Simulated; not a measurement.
## Kick test of a cell of LiGaCl4

The cell was found from a structure generator's guess, not taken from experiment.

All numbers below come from an electronic-structure code, DFT PBE, scalar-relativistic, plane waves, PAW. Settings: cutoff 420 eV, Γ-centred mesh 4×4×2 on the computed 12-atom cell, Gaussian smearing of 0.02 eV; no spin polarisation.

The cell below (12 atoms, space group P4_2/mmc (No. 131)) is relaxed within its symmetry.

```
Li Ga Cl
1.0
     7.08000    0.00000    0.00000
     0.00000    7.08000    0.00000
     0.00000    0.00000   12.13559
Li Ga Cl
2 2 8
Direct
  0.50000 0.00000 0.00000
  0.00000 0.50000 0.50000
  0.00000 0.00000 0.25000
  0.00000 0.00000 0.75000
  0.26096 0.00000 0.15115
  0.73904 0.00000 0.15115
  0.26096 0.00000 0.84885
  0.73904 0.00000 0.84885
  0.00000 0.26096 0.34885
  0.00000 0.73904 0.34885
  0.00000 0.26096 0.65115
  0.00000 0.73904 0.65115
```

For the test it was strained at random (σ = 1.5 % a component), the atoms were moved at random (σ = 0.10 Å), and all was relaxed again on a coarse 2×2×1 mesh (in the run’s order of axes) with 0.10 eV smearing, with no symmetry imposed.

Q: Is the structure stable against such a distortion?

A: It doesn't return. The energy falls by 112 meV/atom on that mesh, the volume changes by -42.2 %, and the end has space group P-42c (No. 112) at a loose tolerance. Relaxed again on a 4×4×2 mesh with 0.02 eV smearing, the new structure lies 109 meV/atom below the first (mesh in the axes of the run's cell; the cell below is made exact in the group named). Space group P2 (No. 3), monoclinic, a = 5.745 Å, b = 5.743 Å, c = 10.621 Å, β = 90.2°. Around Li on its first site lie 4 Cl at 2.42 Å; Li on its second site is surrounded by 4 Cl at 2.42 Å; Ga is surrounded by 4 Cl at 2.21–2.22 Å; Cl on its first site has 1 Ga at 2.22 Å and 1 Li at 2.42 Å; 3 more sites not described.

```cif
data_structure
_symmetry_space_group_name_H-M 'P2'
_symmetry_Int_Tables_number 3
_cell_length_a 5.7447
_cell_length_b 5.7431
_cell_length_c 10.6214
_cell_angle_alpha 90.000
_cell_angle_beta 90.221
_cell_angle_gamma 90.000
_cell_volume 350.42
loop_
_atom_site_label
_atom_site_type_symbol
_atom_site_symmetry_multiplicity
_atom_site_Wyckoff_symbol
_atom_site_fract_x
_atom_site_fract_y
_atom_site_fract_z
_atom_site_occupancy
Li1 Li 1 d 0.50000 0.00035 0.50000 1
Li2 Li 1 a 0.00000 0.50033 0.00000 1
Ga1 Ga 2 e 0.00062 0.00058 0.74991 1
Cl1 Cl 2 e 0.23666 0.78420 0.63414 1
Cl2 Cl 2 e 0.76437 0.21769 0.63376 1
Cl3 Cl 2 e 0.21721 0.23589 0.86684 1
Cl4 Cl 2 e 0.78396 0.76350 0.86487 1
```

Wall times with 12 atoms in the input, where recorded: PBE single point, 5.9 s; PBE cell relaxation (3 runs), 1.7 to 3.5 min each. They ran on one thread of Arm Neoverse V1. Launch command: `dft run input.yaml --threads 1 --pin off --max-ram 2560MiB --backend cpu --events-out ev --progress --plain --runs-dir out`. This isn't a like-for-like benchmark. The hosts were shared, and the program was a development build.
